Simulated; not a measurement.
**Cs2SnAu2S4: 197Au nuclear quadrupole resonance**

Cell: a structure deposited in the COD, ions relaxed with PBE at fixed cell.

```cif
data_Cs2SnAu2S4
_symmetry_space_group_name_H-M 'Fddd:1'
_symmetry_Int_Tables_number 70
_cell_length_a 6.1430
_cell_length_b 14.2960
_cell_length_c 24.5780
_cell_angle_alpha 90.000
_cell_angle_beta 90.000
_cell_angle_gamma 90.000
loop_
_atom_site_label
_atom_site_type_symbol
_atom_site_symmetry_multiplicity
_atom_site_Wyckoff_symbol
_atom_site_fract_x
_atom_site_fract_y
_atom_site_fract_z
Cs Cs 16 g 0.2500 0.2500 0.4322
Sn Sn 8 a 0.0000 0.0000 0.0000
S S 32 h 0.2099 0.6033 0.4402
Au Au 16 g 0.7500 0.7500 0.8146
```

One atom of each set is listed; the run and its k-mesh use a cell of 18 atoms with edges of 14.22, 12.67, 7.78 Å.

The numbers come from a DFT calculation (r2SCAN, plane waves and PAW, scalar-relativistic, 500 eV cutoff, Γ-centred 5×5×5 k-points, Fermi–Dirac smearing 0.02 eV).

197Au: I = 3/2, Q = 547.0 mb (year-2017 value). Static lattice, zero field.

**Question.** At which frequencies do the 197Au NQR lines lie?

**Answer.** For I = 3/2 there is one line, ν = (|C_Q|/2)(1 + η²/3)^½.

```tsv
site	atoms	V_zz (10²¹ V/m²)	C_Q (MHz)	η	line frequencies (MHz)
Au	4	-51.2	-677	0.35	345.4
```

At Au V_zz points along the line of its two bonds (within 2°).

Spin–orbit coupling is left out, which by the program's warning shifts gradients at and beside heavy atoms such as Au by some per cent, and by up to a factor of two. With these PAW files V_zz is typically within 2 to 3 % of all-electron values, but misses above 10 % occur on Au.

The run took 3.6 min of wall time (3.5 min of CPU time) and 2.6 GiB at its peak, on 1 thread of Intel Xeon Platinum 8488C (Sapphire Rapids) (x86_64; 16 cores open to the job, memory cap 3.0 GiB, no GPU), a shared host with a load of 0.5 a core.
